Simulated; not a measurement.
# What internal relaxation does to the elastic constants of In2PN

Theory: DFT PBEsol, scalar-relativistic, plane waves, PAW. Plane waves to 420 eV; Γ-centred k mesh 12×12×8; Fermi-Dirac smearing of 0.15 eV. No spin polarisation.

The cell, relaxed at this level:
```
In P N
1.0
     3.81570    0.00000    0.00000
    -1.90785    3.30449    0.00000
     0.00000    0.00000    6.38436
In P N
2 1 1
Cartesian
  0.0000 0.0000 3.4382
  1.9079 1.1015 -0.2093
  1.9079 1.1015 2.3436
  0.0000 0.0000 5.6001
```

The cell was built by swapping an element in a database structure (itself possibly hypothetical) and relaxing; it need not be the stable form of this composition. In a metal, frequencies and elastic constants depend on the k mesh and the smearing, soft modes and shear constants most. Spin polarisation was left out, and a magnetic state may lie lower. A semilocal functional can close a gap that the real compound has.

Clamped-ion constants (GPa, Voigt order; atoms follow the strain homogeneously):
```
172.1  49.1  39.1 -14.2   0.0   0.0
 49.1 172.1  39.1  14.2   0.0   0.0
 39.1  39.1 211.9   0.0   0.0   0.0
-14.2  14.2   0.0  47.0   0.0   0.0
  0.0   0.0   0.0   0.0  47.0 -14.2
  0.0   0.0   0.0   0.0 -14.2  61.5
```

**Question.** What are the constants once the atoms relax in each strained cell?

**Answer.**
C11 = 126.7, C12 = 64.2, C13 = 56.5, C14 = 4.4, C22 = 126.7, C23 = 56.5, C24 = -4.4, C33 = 168.8, C44 = 26.8, C55 = 26.8, C56 = 4.4, C66 = 31.3 GPa; the others vanish.
The Voigt shear modulus goes from 59.7 to 33.3 GPa and the Voigt bulk modulus from 90.1 to 86.3 GPa. Relaxation subtracts ΛᵀK⁻¹Λ/V, with Λ the forces that a strain puts on the atoms and K the zone-centre force constants. At a stable cell this can only lower the diagonal constants, and it acts only for strains that share their symmetry with an optical mode; elsewhere, and where the coupling is weak, the constants hardly move.

Cost: 2 runs of about 38 core-minutes in all, on Intel Xeon Platinum 8488C (Sapphire Rapids), Arm Neoverse V1 (shared hosts).